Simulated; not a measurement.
## Migration barriers of anion vacancies in perovskite crystals

Calculated with an electronic-structure code (density functional theory, PAW, plane waves); no spin–orbit coupling unless a column names it. Nudged elastic band with a climbing image, PBEsol, fixed supercells of 39 to 134 atoms, the single k point (¼, ¼, ¼) without its symmetry partners, no charge corrections. The last column is HSE06 on the PBEsol first end and highest image.

```
crystal  atom that jumps  cell charge  moment (μB)  jump of the moving atom (Å)  barrier forward (eV)  barrier back (eV)  HSE06 forward (eV)
 BaZrO3                O           +2  0 (no spin)                         2.61                  0.69               0.69                0.76
 CsCaF3                F            0          1.0                         3.19                  1.30               1.30                   –
CsPbCl3               Cl            0          1.0                         3.89                  0.35               0.34                0.36
CsSnBr3               Br            0          1.0                         4.09                  0.27               0.29                0.26
  KMgF3                F           +1  0 (no spin)                         2.56                  0.52               0.52                0.55
 LaGaO3                O           +2  0 (no spin)                         2.54                  0.51               0.47                0.51
 SrTiO3                O           +2  0 (no spin)                         2.35                  0.42               0.42                0.43
 SrZrO3                O            0  0 (no spin)                         2.96                     ?                  ?                   ?
```

Q: Estimate the barrier for the jump of O in SrZrO3 (anion vacancy, charge 0).

A: The run gave 1.43 eV forward and 1.44 eV back, HSE06 1.78 eV forward.

Q: With an assumed attempt frequency of 10¹³ per second, and taking the larger of each row's two barriers, how often does the easiest jump occur at 300 K and at 1000 K?

A: Br in CsSnBr3 (q = 0), 0.29 eV: 10¹³·exp(−0.29/0.02585) ≈ 1e+08 and 10¹³·exp(−0.29/0.08617) ≈ 3e+11 per second.

Each band follows one chosen jump, which needn't be the easiest path; unequal barriers mean that the two ends are different sites or relaxed differently. The one k point singles out an axis, so ends can be distorted along it. These are migration barriers alone; diffusion also needs the defect to form.

Run times: 8 timed runs behind this (PBEsol path search; inputs of 39 to 134 atoms) needed 11 s to 1.8 min of wall time each (median 23 s), on one NVIDIA GB200 or GB300 GPU, with 8 to 32 threads of Arm Neoverse V2. Launch command of the longest: `dft run in.yaml --threads 32 --pin off --max-ram 171000MiB --runs-dir r --events-out ev --progress --plain --backend cuda --devices 0,`. The hosts were shared, and the program was a development build.
